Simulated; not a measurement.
Theory: DFT PBE, scalar-relativistic, plane waves, PAW. Settings: cutoff 420 eV, Γ-centred meshes spaced at most about 0.3 Å⁻¹, and about 0.25 Å⁻¹ or finer for metals (2π included), Gaussian smearing. No spin polarisation.

Temperature and zero-point effects are left out.

Two forms of Zn2GeN3 were relaxed alike.

A.

```cif
data_structure
_symmetry_space_group_name_H-M 'Cmmm'
_symmetry_Int_Tables_number 65
_cell_length_a 4.3379
_cell_length_b 9.5668
_cell_length_c 3.0719
_cell_angle_alpha 90.000
_cell_angle_beta 90.000
_cell_angle_gamma 90.000
_cell_volume 127.48
loop_
_atom_site_label
_atom_site_type_symbol
_atom_site_symmetry_multiplicity
_atom_site_Wyckoff_symbol
_atom_site_fract_x
_atom_site_fract_y
_atom_site_fract_z
_atom_site_occupancy
Zn1 Zn 4 j 0.00000 0.34794 0.50000 1
Ge1 Ge 2 a 0.00000 0.00000 0.00000 1
N1 N 2 b 0.50000 0.00000 0.00000 1
N2 N 4 j 0.00000 0.13695 0.50000 1
```

B.

```cif
data_structure
_symmetry_space_group_name_H-M 'Amm2'
_symmetry_Int_Tables_number 38
_cell_length_a 2.8731
_cell_length_b 8.9909
_cell_length_c 5.2578
_cell_angle_alpha 90.000
_cell_angle_beta 90.000
_cell_angle_gamma 90.000
_cell_volume 135.82
loop_
_atom_site_label
_atom_site_type_symbol
_atom_site_symmetry_multiplicity
_atom_site_Wyckoff_symbol
_atom_site_fract_x
_atom_site_fract_y
_atom_site_fract_z
_atom_site_occupancy
Zn1 Zn 4 d 0.00000 0.84887 0.56366 1
Ge1 Ge 2 b 0.50000 0.00000 0.05367 1
N1 N 2 b 0.50000 0.00000 0.41914 1
N2 N 4 d 0.00000 0.64040 0.45008 1
```

Problem. Which form is favoured at zero pressure, and by what margin per atom?

Solution. B is lower, by 109 meV/atom. A has space group Cmmm (No. 65), 10.6 Å³/atom and no gap on its mesh; B has space group Amm2 (No. 38), 11.3 Å³/atom and no gap. Counting N atoms around Ge and Zn (those within 1.25 times the shortest such distance or 1.15 times the sum of covalent radii), A has Zn 5, Ge 6 and B has Zn 4, Ge 5. The lower one is the more open, so pressure narrows the difference. Even the lower one lies +0.27 eV/atom against the reference forms of the elements (uncorrected), so neither is stable at this level. Origin: A, invented; B, invented, then shaken at random and relaxed again. Shaken at random and relaxed again, A falls into B, 109 meV/atom lower, so it is a saddle point or a shallow minimum.

In Cmmm, Amm2 an odd number of electrons in the primitive cell allows no gap without spin; a larger cell or a magnetic state could open one. Cells without such a test can be saddle points.

The distortion from A to B gains 109 meV/atom while lowering the coordination of both metals, Ge from 6 to 5 and Zn from 5 to 4. This fits the usual chemistry of these nitrides: Zn(II), with its filled d shell, and small Ge(IV) both favour few, short, strongly covalent bonds to nitrogen, typically in tetrahedra. The gain therefore probably comes from better metal–nitrogen overlap, which outweighs the loss of packing density. Ge remains overcoordinated by that standard even in B, which suggests that a still lower arrangement may exist.

The missing gap has a different origin, since it survives the distortion. With Zn(II), Ge(IV) and nitride ions the formula is short of electrons, leaving holes in what should be mainly N 2p states at the top of the valence band. Charge-balanced ZnGeN2 has no such deficit and is a known semiconductor. The unfavourable formation energy is in keeping with this electron deficiency. Although compression favours the denser A, that alone doesn't show that A would become a true minimum.
